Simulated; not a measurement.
**SrMn2As2 (P-3m1): equation of state**

The task here is to estimate one member of a computed series from the others.

Method: DFT PBE, scalar-relativistic, plane waves, PAW.

### The system as given

The structure is trigonal, space group P-3m1 (No. 164). The conventional cell has a = 4.228 Å, b = 4.228 Å, c = 7.272 Å, α = 90.00°, β = 90.00°, γ = 120.00°. Sr (site symmetry -3m) has 6 As at 3.16 Å as nearest neighbours. Mn (site symmetry 3m) is surrounded by 4 As at 2.44 to 2.58 Å. As (site symmetry 3m) is surrounded by 4 Mn at 2.44 to 2.58 Å and 3 Sr at 3.16 Å.

Structure file:

```
Sr Mn As
1.0
     4.22825    0.00000    0.00000
    -2.11413    3.66177    0.00000
     0.00000    0.00000    7.27156
Sr Mn As
1 2 2
Direct
  0.00000 0.00000 0.00000
  0.66667 0.33333 0.38885
  0.33333 0.66667 0.61115
  0.66667 0.33333 0.72415
  0.33333 0.66667 0.27585
```

An earlier run at PBE left this cell at 22.517 Å³/atom and -0.02 GPa (12×12×6 mesh). The large moments point both ways and cancel.

Volume factors to run: 0.980, 1.020, 0.960, 1.040.

Set-up of the first run:

Contents of input.yaml:

```yaml
crystal:
  lattice:
    - [4.1998746773, 0.0, 0.0]
    - [-2.0999373387, 3.6371981633, 0.0]
    - [0.0, 0.0, 7.2227546828]
  atoms:
    - { symbol: Sr, position: [0.0, 0.0, -1.5738e-06] }
    - { symbol: Mn, position: [0.6666666667, 0.3333333333, 0.3888494115], spin: 3.92 }
    - { symbol: Mn, position: [0.3333333333, 0.6666666667, 0.6111514498], spin: -3.92 }
    - { symbol: As, position: [0.6666666667, 0.3333333333, 0.7241512638] }
    - { symbol: As, position: [0.3333333333, 0.6666666667, 0.2758494485] }
basis:
  ecutwfc: 420
  ecutrho_ratio: 4
kpoints:
  mp_grid: { grid: [12, 12, 6] }
hamiltonian:
  xc: pbe
scf:
  occupations: { method: gaussian, width: 0.05 }
output:
  forces: true
  stress: true
  eigenvalues: true
  populations: true
magnetization:
  spin_polarized: true
relax:
  f_tol: 0.01
  max_steps: 40
  cell: { stress_tol: 0.1, fix: [volume] }
```

Run with:

```
$ dft run input.yaml --threads 4 --pin off --max-ram 10240MiB --backend cpu --events-out ev --progress --plain --runs-dir out
```

Among the steps run: Scaling the volume by 0.980; At 1.020 of the relaxed volume; At 0.960 of the relaxed volume; At 1.040 of the relaxed volume.

One table of the session follows, with a row left open; its other results are not shown here.

It belongs to the step «Energy and pressure against volume». 

```
volume (Å³/atom)  energy (meV/atom)  pressure (GPa)  moment of atom 2 (μB)
          21.616               5.93            2.16                   3.45
          22.067               1.43            1.02                   3.51
          22.517               0.00           -0.02                   3.56
          22.967                  ?               ?                      ?
          23.418               5.37           -1.85                   3.65
```

Q: Estimate the row for volume (Å³/atom) = 22.967 from the others.

Worked estimate for «energy (meV/atom)». A straight line through the neighbours (22.517, 0.00) and (23.418, 5.37) gives 0.00 + (5.37 − 0.00) × (22.967 − 22.517) / (23.418 − 22.517) = 2.68; a parabola fitted to 3 rows on both sides gives 1.31.

As computed: energy (meV/atom): 1.39; pressure (GPa): -0.99; moment of atom 2 (μB): 3.61. In «energy (meV/atom)» the line misses by +1.29 and the parabola by -0.08.

Limits of these values: Warnings in the runs' records: stability check not made.

Time and hardware: 5 of the runs behind this (inputs of 5 atoms) needed 41 to 70 s of wall time each (median 54 s), on 4 threads of AMD EPYC 9R45 (Zen 5). The hosts were shared, and the program was a development build.
